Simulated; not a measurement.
Structure: GaB3Sb4, ordered on the zincblende lattice (R3m) with 8 atoms a cell, at its r2SCAN minimum. The symmetry is R3m (No. 160, trigonal); conventional cell a = 3.845 Å, c = 38.394 Å, 20.48 Å³ an atom. Around B lie 4 Sb at 2.28–2.33 Å; around B lie 4 Sb at 2.28–2.34 Å; around Ga lie 4 Sb at 2.51–2.62 Å; around Sb lie 4 B at 2.28–2.33 Å; around Sb lie 3 B at 2.34 Å and 1 Ga at 2.62 Å; around Sb lie 1 B at 2.28 Å and 3 Ga at 2.51 Å.

```yaml
crystal:
  lattice:
    - [1.92235, 1.10987, 12.79815]
    - [-1.92235, 1.10987, 12.79815]
    - [0.00000, -2.21973, 12.79815]
  atoms:
    - { symbol: B, position: [0.99498, 0.99498, 0.99498] }
    - { symbol: B, position: [0.25015, 0.25015, 0.25015] }
    - { symbol: B, position: [0.50527, 0.50527, 0.50527] }
    - { symbol: Ga, position: [0.75144, 0.75144, 0.75144] }
    - { symbol: Sb, position: [0.30952, 0.30952, 0.30952] }
    - { symbol: Sb, position: [0.56468, 0.56468, 0.56468] }
    - { symbol: Sb, position: [0.81962, 0.81962, 0.81962] }
    - { symbol: Sb, position: [0.05434, 0.05434, 0.05434] }
```

3 runs of a plane-wave code on this cell differ in the functional (and in the settings that go with it). Levels are in eV from each run's valence top; v1 is the last filled band, c1 the first empty one.

Run A, mean stress +1.5 GPa (compression positive):

| point | v4 | v3 | v2 | v1 | c1 | c2 |
| --- | --- | --- | --- | --- | --- | --- |
| Γ | -1.66 | -1.14 | -0.02 | 0.00 | 0.00 | 0.30 |
| T | -1.59 | -1.59 | -0.09 | -0.09 | -0.02 | 0.30 |
| H₂ | -4.01 | -3.96 | -3.59 | -3.49 | 0.75 | 0.92 |
| L | -3.71 | -3.57 | -3.05 | -1.96 | -0.12 | 0.34 |
| S₀ | -4.08 | -3.90 | -3.63 | -3.44 | 0.65 | 1.16 |
| F | -3.85 | -3.19 | -2.55 | -1.87 | -0.33 | 0.05 |

Run B, mean stress 0.0 GPa (compression positive):

| point | v4 | v3 | v2 | v1 | c1 | c2 |
| --- | --- | --- | --- | --- | --- | --- |
| Γ | -1.69 | -1.14 | 0.00 | 0.00 | 0.16 | 0.50 |
| T | -1.61 | -1.61 | -0.09 | -0.09 | 0.16 | 0.50 |
| H₂ | -4.17 | -4.12 | -3.75 | -3.65 | 0.96 | 1.11 |
| L | -3.86 | -3.70 | -3.17 | -2.07 | 0.03 | 0.51 |
| S₀ | -4.25 | -4.06 | -3.79 | -3.60 | 0.85 | 1.38 |
| F | -4.02 | -3.33 | -2.66 | -1.97 | -0.20 | 0.26 |

Run C, mean stress -0.6 GPa (compression positive):

| point | v4 | v3 | v2 | v1 | c1 | c2 |
| --- | --- | --- | --- | --- | --- | --- |
| Γ | -1.83 | -1.23 | 0.00 | 0.00 | 0.53 | 0.89 |
| T | -1.76 | -1.76 | -0.08 | -0.08 | 0.53 | 0.90 |
| H₂ | -4.40 | -4.29 | -3.94 | -3.81 | 1.28 | 1.41 |
| L | -4.01 | -3.87 | -3.37 | -2.15 | 0.30 | 0.80 |
| S₀ | -4.46 | -4.24 | -3.98 | -3.76 | 1.16 | 1.70 |
| F | -4.25 | -3.53 | -2.78 | -2.06 | 0.06 | 0.58 |

Problem. Match the runs to PBE, r2SCAN, HSE06.

Solution. A is PBE, B is r2SCAN, C is HSE06. In order of the gap: PBE none (overlap 0.33), r2SCAN none (overlap 0.20), HSE06 0.06 eV. The stress vanishes for r2SCAN, which relaxed the cell.

The calculation is spin-unpolarised, and the structure need not be a phase that has been made.

No spin-orbit coupling is included; it can move band edges with weight on the heavy atoms by tenths of an eV.

The program warns that its thresholds are loose for a hybrid's stress.

Where bands overlap, v1 and c1 are numbered by the electron count and aren't everywhere filled or empty.

Overlapping bands make a metal at that level, for which these meshes are coarse; small forces, stresses and energy differences are uncertain. A small overlap in a semilocal functional can be an artefact that a hybrid or GW lifts.

Wall time of the runs with 8 atoms in the input: PBE band structure, 34 s; r2SCAN single point, 67 s; PBE relaxation, 2.7 min; r2SCAN relaxation, 3.6 min; HSE06 single point, 11 min. They ran on 4 threads of Intel Xeon at 2.5 GHz (Skylake/Cascade Lake). Launch command: `dft run input.yaml --threads 4 --pin off --max-ram 6451MiB --backend cpu --events-out ev --progress --plain --runs-dir out`. Each time covers all that its run computed. The hosts were shared, so the times are rough. The program was a development build.
